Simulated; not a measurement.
All numbers below come from DFT PBE, scalar-relativistic, plane waves, PAW. Cutoff 420 eV, Γ-centred meshes of about 0.25 Å⁻¹ or finer for metals and 0.3 Å⁻¹ for insulators (2π included), Gaussian smearing. No spin polarisation.

Relaxed structures of LaTlCl4, with energies over the first row. Coordination counts Cl atoms around La and Tl (those within 1.25 times the shortest such distance or 1.15 times the sum of covalent radii; a plus sign parts nearer from farther groups; the shortest distance is added where it is long for a bond).

```csv
#,form,sites,V (Å³/atom),coordination,ΔE (meV/atom)
1,R-3m,"La 3a; Tl 3b; Cl 6c, 6c",31.8,"La 8, Tl 6+2 from 3.3 Å",0
2,P4/mmm,La 1a; Tl 1d; Cl 4i,30.8,"La 8, Tl 8 from 3.3 Å",5
3,Cmmm,"La 2c; Tl 2a; Cl 4h, 4i",38.5,"La 6, Tl 6 from 3.2 Å",21
4,P2/m,"La 1f; Tl 1a; Cl 2m, 2n",40.4,"La 6, Tl 6 from 3.2 Å",31
```

A further structure, relaxed alike:

```cif
data_structure
_symmetry_space_group_name_H-M 'Amm2'
_symmetry_Int_Tables_number 38
_cell_length_a 4.3017
_cell_length_b 9.2545
_cell_length_c 12.8719
_cell_angle_alpha 90.000
_cell_angle_beta 90.000
_cell_angle_gamma 90.000
_cell_volume 512.43
loop_
_atom_site_label
_atom_site_type_symbol
_atom_site_symmetry_multiplicity
_atom_site_Wyckoff_symbol
_atom_site_fract_x
_atom_site_fract_y
_atom_site_fract_z
_atom_site_occupancy
La1 La 2 b 0.50000 0.50000 0.91726 1
Tl1 Tl 2 a 0.00000 0.50000 0.21378 1
Cl1 Cl 4 d 0.00000 0.68198 0.85055 1
Cl2 Cl 4 e 0.50000 0.68357 0.08374 1
```

Problem. Place it among the others.

Solution. It is the highest, 87 meV/atom above row 1, with space group Amm2 (No. 38) and 42.7 Å³/atom. Counting Cl atoms around La and Tl, this cell has La 6, Tl 6 from 3.2 Å and row 1 has La 8, Tl 6+2 from 3.3 Å. La has 6 Cl at 2.73–2.86 Å; Tl is surrounded by 4 Cl at 3.21 Å and 2 Cl at 3.43 Å; Cl on its first site has 2 La at 2.86 Å, 1 Cl at 3.37 Å and 1 Tl at 3.43 Å; Cl on its second site has 1 La at 2.73 Å and 2 Tl at 3.21 Å.

No dispersion correction is applied, so the spacing and binding between layers, chains or molecules are poorly described (P2/m), and this can change margins and order among such cells. These runs have no spin–orbit coupling, which can matter for Tl. With atoms moved at random, row 1, row 2 and row 3 came back. Row 4 and the further cell had no clear such test and can be saddle points.

Wall time of the runs, where recorded: PBE cell relaxation (5 runs, 6 atoms), 76 s to 3.1 min each on one thread; PBE phonon run, 17 min on 3 threads. They ran on Intel Xeon at 2.7 GHz. Launch command of the longest: `dft run input.yaml --threads 3 --pin off --max-ram 7680MiB --backend cpu --events-out ev --progress --plain --runs-dir out`. This isn't a like-for-like benchmark. The hosts were shared, so the times are rough. The program was a development build.
